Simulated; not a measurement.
input.yaml

```yaml
crystal:
  lattice:
    - [0.0, 2.6347946138, 2.6347946138]
    - [2.6347946138, 0.0, 2.6347946138]
    - [2.6347946138, 2.6347946138, 0.0]
  atoms:
    - { symbol: Cu, position: [0.125, 0.125, 0.125] }
    - { symbol: Cu, position: [0.875, 0.875, 0.875] }
hamiltonian:
  xc: revpbe
  pseudopotentials:
    kind: paw
    paw:
      Cu: "pseudopotentials/Cu.paw"
basis:
  ecutwfc: 420
  fft_grid_basis: typed
kpoints:
  mp_grid: { grid: [11, 11, 11], shift: [0, 0, 0] }
magnetization:
  spin_polarized: false
scf:
  occupations: { method: fermi_dirac, width: 0.1 }
  lower_state_search: "off"
output:
  stress: true
```

Terminal output

```
Engine: dft, aarch64-unknown-linux-gnu
Pseudopotentials: kind: paw
Pseudopotential: Cu, paw, valence charge 19, recommended cutoff 420 eV (normal) 
Functional definition: revPBE
  parameter kappa = 1.245
  parameter beta = 0.06672455060314922
  exchange = pbe_x(kappa = kappa, mu = beta*pi^2/3)
  correlation = pbe_c(beta = beta)
Crystal: 2 atoms, lattice volume = 36.582 Å³
Basis set: ecut = 420 eV, 725 PW (Γ)
Bands: 23, of which v1, the nominal top of the filled ones, is band 19 counted from 1 (18 counted from 0)
Symmetry: 48 space group operations
Space group: Fd-3m (ITA 227), of the structure as read, at distance tolerance 3.3e-5 Å
k-points: 56 of 1331
Non-local potential: Cu, projectors of the file, l = 0: 3, l = 1: 2, l = 2: 3, l = 3: 1
PAW form: soft (Blöchl's): semilocal exchange-correlation on the pseudo side does not see the compensation charge
PAW frozen core: Cu, regenerated for the run's functional, and the local potential with it (the file was generated under x = pbe(κ = 0.804, μ = 0.2195149727645171), c = pbe(β = 0.06672455060314922))
PAW one-centre angular grid: Cu, 590 points (default); XC on 64 Gauss nodes
Initial density: superposition of atomic densities (neutral atoms: chi_scale 0, normalization atom), corrected by the library's trained network
Initial wavefunctions: pseudopotential atomic-orbital guess
Functional: x = revpbe(κ = 1.245, μ = 0.2195149727645171), c = pbe(β = 0.06672455060314922)
SCF iter   1: F=—  HF=-13255.750754 eV  |F-HF|=—  |Δ(HF+E_count)|=         —  Δρ=1.04e-2  dr2=2.44e-2  ethr=1.77e-3  ⟨swp⟩=5.4  Hψ=4880  notcnv=0
SCF iter   2: F=—  HF=-13255.749511 eV  |F-HF|=—  |Δ(HF+E_count)|=   1.24e-3  Δρ=6.63e-3  dr2=6.95e-3  ethr=6.41e-5  ⟨swp⟩=2.0  Hψ=2543  notcnv=0
SCF iter   3: F=—  HF=-13255.746574 eV  |F-HF|=—  |Δ(HF+E_count)|=   2.94e-3  Δρ=1.55e-3  dr2=8.48e-4  ethr=1.83e-5  ⟨swp⟩=2.0  Hψ=1905  notcnv=0
SCF iter   4: F=—  HF=-13255.746376 eV  |F-HF|=—  |Δ(HF+E_count)|=   1.98e-4  Δρ=4.01e-4  dr2=3.30e-5  ethr=2.23e-6  ⟨swp⟩=2.4  Hψ=1756  notcnv=0
SCF iter   5: F=—  HF=-13255.746411 eV  |F-HF|=—  |Δ(HF+E_count)|=   3.50e-5  Δρ=1.50e-4  dr2=5.46e-6  ethr=8.68e-8  ⟨swp⟩=2.0  Hψ=1906  notcnv=0
SCF iter   6: F=—  HF=-13255.746412 eV  |F-HF|=—  |Δ(HF+E_count)|=   7.96e-7  Δρ=6.44e-5  dr2=1.63e-6  ethr=1.44e-8  ⟨swp⟩=2.1  Hψ=1915  notcnv=0
SCF iter   7: F=—  HF=-13255.746412 eV  |F-HF|=—  |Δ(HF+E_count)|=   1.88e-7  Δρ=1.60e-5  dr2=1.23e-7  ethr=4.29e-9  ⟨swp⟩=1.0  Hψ=1288  notcnv=0
SCF iter   8: F=-13255.746412 eV  HF=-13255.746412 eV  |F-HF|=1.02e-8  |Δ(HF+E_count)|=   3.28e-8  Δρ=3.68e-6  dr2=4.60e-9  ethr=2.63e-10  ⟨swp⟩=4.0  Hψ=4075  notcnv=0
SCF 1 converged in 8 iterations: F = -13255.746412 eV  dr2 = 4.60e-9
SCF converged after 8 iterations
Free energy (F): -13255.746412 eV
Harris-Foulkes:  -13255.746412 eV  (|F-HF|=1.02e-8)
Internal energy: -13255.720180 eV  (E = F + TS)
E sigma→0 (E₀):  -13255.733296 eV
Entropy (-TS):   -0.026231 eV (-13.116 meV/atom)
Fermi energy:    9.191797 eV
--- Per-component energies (eV) ---
  E_band       = -987.988714
  E_kinetic    = 599.353613
  E_local      = -10391.669538  (includes V_loc(G=0)·N_el)
  E_nonlocal   = 787.010494
  E_hartree    = 4580.144472
  E_xc         = -176.044726
  E_vxc        = -226.559353  (∫ρ·V_xc dr)
  E_paw        = -3340.560600  (= ΣΔE_a)
  E_vpaw       = -916.412314  (= ΣTr[D̂ρ^β])
  E_aug_tail   = 0.000572  (compensation charges beyond the density's cutoff)
  E_ewald      = -5313.894562
  E_core_change = -0.059906  (= ΣΔE_core)
  E_smearing   = -0.026231  (= −TS)
  E_closure    = 0.000000  (closes the sum)
  Σ components = -13255.746412   (vs F -13255.746412, Δ=0.00e0)
--- Stress (GPa, compression-positive) ---
        4.898711      -0.000000       0.000000
       -0.000000       4.898711       0.000000
       -0.000000       0.000000       4.898711
  P = ⅓ Tr σ = 4.8987 GPa (48.987 kbar)
```

The revPBE equation of state behind this (2 atoms in its input) took 1.4 s on 2 threads of Arm Neoverse V2. The host was shared, and the program was a development build.
